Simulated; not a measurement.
Si5GeC6 (C222)

Computed with an electronic-structure code, DFT PBE, scalar-relativistic, plane waves, PAW.

Cutoff 420 eV; k points 6×6×6 on the computed 12-atom cell (Γ-centred); Gaussian smearing, width 0.02 eV; no spin polarisation.

The structure is relaxed at this level of theory with its symmetry kept, and needn't be the ground state of this composition.

```yaml
crystal:
  lattice:
    - [2.20870, -6.62353, 0.00000]
    - [2.20870, 6.62353, 0.00000]
    - [0.00000, 0.00000, 4.41717]
  atoms:
    - { symbol: Si, position: [0.33184, 0.66816, 0.00000] }
    - { symbol: Si, position: [0.66816, 0.33184, 0.00000] }
    - { symbol: Si, position: [0.83243, 0.16757, 0.50000] }
    - { symbol: Si, position: [0.00000, 0.00000, 0.00000] }
    - { symbol: Si, position: [0.16757, 0.83243, 0.50000] }
    - { symbol: Ge, position: [0.50000, 0.50000, 0.50000] }
    - { symbol: C, position: [0.84436, 0.67178, 0.75847] }
    - { symbol: C, position: [0.00000, 0.50000, 0.25252] }
    - { symbol: C, position: [0.15564, 0.32822, 0.75847] }
    - { symbol: C, position: [0.32822, 0.15564, 0.24153] }
    - { symbol: C, position: [0.50000, 0.00000, 0.74748] }
    - { symbol: C, position: [0.67178, 0.84436, 0.24153] }
```

| Quantity | Value |
| --- | --- |
| Space group | C222 (No. 21) |
| Volume per atom | 10.77 Å³ |
| Formation energy from the elements' standard states (uncorrected) | -0.092 eV/atom |
| Kohn–Sham band gap | 1.47 eV, indirect from Γ to Y (the valley at Γ lies within 0.03 eV, so the order isn't resolved) |
| Orbital (Löwdin) character of the top 1 eV of the valence band | C 2p 81 %, Si 3p 10 % |
| Orbital (Löwdin) character of the lowest 1 eV of the conduction band | Si 3p 42 %, C 2s 27 %, Ge 4p 7 %, unprojected 15 % |
| Electron masses at the edge by direction of the standard setting (m_e; one valley, along these axes only; no spin-orbit coupling) | x: 0.23, 0.73; y: 0.71, 0.23; z: 0.24, 0.24 |
| Hole masses at the edge by direction of the standard setting (m_e; one valley, along these axes only; no spin-orbit coupling) | x: 0.34, 0.62; y: 0.58, 0.34; z: 0.59, 0.61 |

The cell was found from a structure generator's guess, not taken from experiment. Kohn–Sham gaps at this level usually fall short of measured ones. Löwdin shares on free-atom orbitals overweight diffuse shells in the empty bands.

Wall time of the runs with 12 atoms in the input, where recorded: PBE cell relaxation, 60 s; PBE single point, 71 s. They ran on 4 threads of Intel Xeon at 2.5 GHz (Skylake/Cascade Lake). Launch command: `dft run input.yaml --threads 4 --pin off --max-ram 8192MiB --backend cpu --events-out ev --progress --plain --runs-dir out`. The times give a sense of scale, and aren't a controlled comparison. The hosts were shared with other jobs. The program was a development build.
